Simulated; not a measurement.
Diamond alloy of Si and Ge (8 of 128 Si sites exchanged), 128 atoms

PAW, plane waves. PBEsol relaxation of volume and atoms (shape held) at the single k point (½, ½, ½); single points on the relaxed atoms at the Γ point alone, onto which points of the small cell's zone fold. Arrangement: random. No spin–orbit coupling unless named.

Relaxed structure:

```
Si Ge
1.0
     0.00000   10.89263   10.89263
    10.89263    0.00000   10.89263
    10.89263   10.89263    0.00000
Si Ge
120 8
Direct
  0.99970 0.99971 0.99996
  0.50001 0.99977 0.99996
  0.99892 0.50273 0.99994
  0.99923 0.99954 0.50012
  0.49977 0.50007 0.00000
  0.50025 0.00006 0.50001
  0.74977 0.24974 0.25034
  0.99858 0.49939 0.49860
  0.24970 0.75016 0.25000
  0.25054 0.24920 0.75018
  0.49983 0.50015 0.49990
  0.74966 0.75014 0.24996
  0.24979 0.74961 0.75040
  0.74835 0.75334 0.74917
  0.06240 0.06170 0.06280
  0.56256 0.06260 0.06228
  0.06245 0.56327 0.06262
  0.06043 0.06074 0.56420
  0.31350 0.31366 0.31352
  0.56163 0.56261 0.06337
  0.56255 0.06267 0.56261
  0.81161 0.31269 0.31286
  0.31244 0.81241 0.31246
  0.31265 0.31251 0.81205
  0.56214 0.56259 0.56263
  0.81228 0.81266 0.31255
  0.81322 0.31311 0.81369
  0.31248 0.81254 0.81255
  0.81225 0.81283 0.81275
  0.99960 0.00038 0.24978
  0.25231 0.24915 0.99881
  0.50060 0.99952 0.24948
  0.74930 0.25006 0.00061
  0.99910 0.50097 0.24929
  0.24973 0.75004 0.00001
  0.99963 0.99907 0.75092
  0.25038 0.25063 0.50048
  0.49980 0.50000 0.25005
  0.74930 0.75042 0.00009
  0.49952 0.00033 0.74997
  0.74895 0.24989 0.49981
  0.24978 0.74971 0.49979
  0.49894 0.50045 0.75002
  0.74964 0.75013 0.49996
  0.06227 0.06223 0.31303
  0.31349 0.31381 0.05968
  0.56218 0.06266 0.31258
  0.81170 0.31218 0.06341
  0.06234 0.56252 0.31184
  0.31233 0.81262 0.06261
  0.06232 0.06239 0.81252
  0.31317 0.31251 0.56291
  0.56233 0.56268 0.31254
  0.81230 0.81240 0.06282
  0.56228 0.06259 0.81262
  0.80987 0.31447 0.56102
  0.06383 0.56453 0.81363
  0.31338 0.80948 0.56361
  0.56153 0.56255 0.81260
  0.81178 0.81373 0.56207
  0.99867 0.24811 0.99975
  0.24967 0.99961 0.24948
  0.49985 0.25008 0.99989
  0.74963 0.00008 0.24998
  0.99967 0.75024 0.00009
  0.24981 0.50053 0.25001
  0.49973 0.75004 0.00002
  0.24977 0.99997 0.75056
  0.50006 0.24978 0.49998
  0.74969 0.50012 0.25008
  0.74960 0.99984 0.74996
  0.99890 0.75324 0.49868
  0.25055 0.49997 0.75005
  0.50017 0.74947 0.50006
  0.74826 0.49937 0.74889
  0.31392 0.06078 0.31076
  0.56210 0.31276 0.06251
  0.81223 0.06265 0.31255
  0.06230 0.81254 0.06263
  0.06337 0.31312 0.56345
  0.31310 0.56294 0.31188
  0.56218 0.81265 0.06264
  0.31261 0.06232 0.81288
  0.56201 0.31278 0.56249
  0.81196 0.56319 0.31219
  0.81281 0.05997 0.81359
  0.06246 0.81272 0.56261
  0.31232 0.56297 0.81253
  0.56223 0.81262 0.56261
  0.24982 0.99999 0.00001
  0.74978 0.99948 0.00043
  0.99846 0.24921 0.25204
  0.24983 0.50061 0.99938
  0.50036 0.25006 0.24993
  0.74820 0.49930 0.00331
  0.74947 0.00060 0.49970
  0.99969 0.75003 0.25006
  0.00015 0.24973 0.75017
  0.25313 0.49935 0.49843
  0.49977 0.75002 0.24998
  0.49958 0.24997 0.74966
  0.74883 0.50093 0.49912
  0.99964 0.75103 0.74977
  0.49988 0.75000 0.74996
  0.31293 0.06214 0.06225
  0.81229 0.06261 0.06254
  0.06079 0.31428 0.31084
  0.31240 0.56261 0.06257
  0.31335 0.06362 0.56366
  0.56263 0.31261 0.31262
  0.81185 0.56335 0.06286
  0.81205 0.06256 0.56263
  0.06225 0.81346 0.31190
  0.06393 0.30903 0.81367
  0.31264 0.56259 0.56261
  0.56248 0.81235 0.31263
  0.55958 0.31347 0.81338
  0.81165 0.56261 0.56197
  0.06259 0.81242 0.81290
  0.56160 0.81345 0.81258
  0.25042 0.25060 0.24907
  0.74921 0.24995 0.75057
  0.06359 0.56361 0.55919
  0.00172 0.49855 0.75219
  0.99913 0.25040 0.50026
  0.06221 0.31256 0.06207
  0.80879 0.56374 0.81379
  0.25032 0.99911 0.50061
```

Task: What are the mean bond lengths by pair (pairs within 1.2 times the sum of covalent radii, less contacts 15 % beyond the pair's median; cation–cation pairs of compounds aside; long ionic contacts are cut short by that bound)?

Result: Ge–Ge 2.427 ± 0.000 Å (standard deviation, 2 bonds); Ge–Si 2.388 ± 0.004 Å (standard deviation, 28 bonds); Si–Si 2.354 ± 0.004 Å (standard deviation, 226 bonds).

Task: What gap lies between the top filled and the lowest empty level in the single points?

Result: HSE06 with spin–orbit coupling 1.24 eV (10 min on NVIDIA GB200). An indirect band minimum needn't fold onto Γ of this cell; where it doesn't, these gaps are too wide.
